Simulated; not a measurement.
Computed with DFT PBE, scalar-relativistic, plane waves, PAW. All cells share a 420 eV cutoff and Γ-centred k meshes spaced at most about 0.3 Å⁻¹ (about 0.25 or finer for metals, 2π included). Spin is collinear in cells that carry moments; the others ran without spin or lost their moments.

The zero of energy is the elements' standard structures at the same level (O₂ as a molecule); no fitted shifts are applied.

All energies are static (0 K, no zero-point motion). The comparison covers the computed candidates alone. Kohn–Sham gaps at this level usually fall short of measured ones.

A search for Zn2CdO3 gave 9 distinct relaxed structures. Coordination counts O atoms around Cd and Zn (those within 1.25 times the shortest such distance or 1.15 times the sum of covalent radii, 1.27 where that leaves under three; a plus sign parts nearer from farther groups; the shortest distance is added where it exceeds 1.18 times the sum of covalent radii; a slash parts the counts of unlike sites). Cells relaxed within their symmetry can be saddle points.

**Question.** What is the best candidate for Zn2CdO3?

**Answer.** The one with Zn and Cd ordered on zinc blende sites, space group I-4m2 (No. 119), reached from: Zn and Cd ordered on zinc blende sites. It has a = 3.363 Å, c = 14.520 Å, 13.7 Å³/atom, a gap of 0.16 eV on the mesh. Zn has 4 O at 2.01 Å; Cd has 4 O at 2.21 Å; O on a site of symmetry 2mm has 2 Zn at 2.01 Å and 2 Cd at 2.21 Å; O on a site of symmetry -4m2 is surrounded by 4 Zn at 2.01 Å. Its energy over the elements is −1.259 eV/atom. Whether it is stable depends on the other phases of the system, which aren't compared here. An observed structure of this formula, if there is one, may be missing.

```
Zn Cd O
1.0
    -1.68159    1.68159    7.25985
     1.68159   -1.68159    7.25985
     1.68159    1.68159   -7.25985
Zn Cd O
2 1 3
Direct
  0.82571 0.82571 0.00000
  0.17429 0.17429 0.00000
  0.50000 0.50000 0.00000
  0.40126 0.90126 0.50000
  0.09874 0.59874 0.50000
  0.75000 0.25000 0.50000
```

**Question.** How much higher is the P6_3/mmc structure with 15.6 Å³/atom and coordination Zn 6/6+6 from 3.1 Å, Cd 3 (reached from: Na2CO3 type (P6_3/mmc))?

**Answer.** 0.98 eV/atom. It has no gap on its mesh. It has parallel moments up to 0.3 μB.

**Question.** How much higher is the P6_3mc structure with 13.7 Å³/atom and coordination Zn 4, Cd 4 (reached from: Zn and Cd ordered on wurtzite sites)?

**Answer.** 14 meV/atom. Its gap on the mesh is 0.16 eV.
